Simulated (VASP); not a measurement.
Here is a VASP 6.6.1 calculation.

Contents of INCAR:

```
SYSTEM = LaP
  ALGO = Normal
  EDIFF = 1E-7
  ENCUT = 520
  GGA = PS
  ISIF = 2
  ISMEAR = 0
  LASPH = .TRUE.
  LCHARG = .FALSE.
  LREAL = .FALSE.
  LWAVE = .FALSE.
  NBANDS = 15
  NELM = 100
  PREC = Accurate
  SIGMA = 0.1
```

The input KPOINTS:

```
k-points
0
G
  12 12 12
  0 0 0
```

File POSCAR:

```
LaP
1.0
    3.3819923768      0.0000000000      0.0000000000
    0.0000000000      3.3819923768      0.0000000000
    0.0000000000      0.0000000000      3.3819923768
La P
1 1
Direct
    0.0000000000      0.0000000000      0.0000000000
    0.5000000000      0.5000000000      0.5000000000
```

Potentials or basis: VASP PAW PBE potentials, release 64 (La, P).

The run is started by

```sh
$ cat potpaw_PBE.64/La/POTCAR potpaw_PBE.64/P/POTCAR > POTCAR
$ mpirun -np 1 vasp_std > vasp.out
```

Q: Estimate the pressure.

A: 20.0 GPa.

Q: Predict the band gap on the k mesh.

A: None (metal or under the smearing width).

Caveat: so large a pressure means that the cell lies far from this level's equilibrium, or that cutoff or potentials fall short; the potentials were made for another functional, which shifts forces and pressure. The run has no spin-orbit coupling, so splittings on La are missing.

Time and hardware: the PBEsol single point behind this (2 atoms in its input) took 34 s on one MPI rank of Intel Xeon Platinum 8488C (Sapphire Rapids). The host was shared with other jobs.
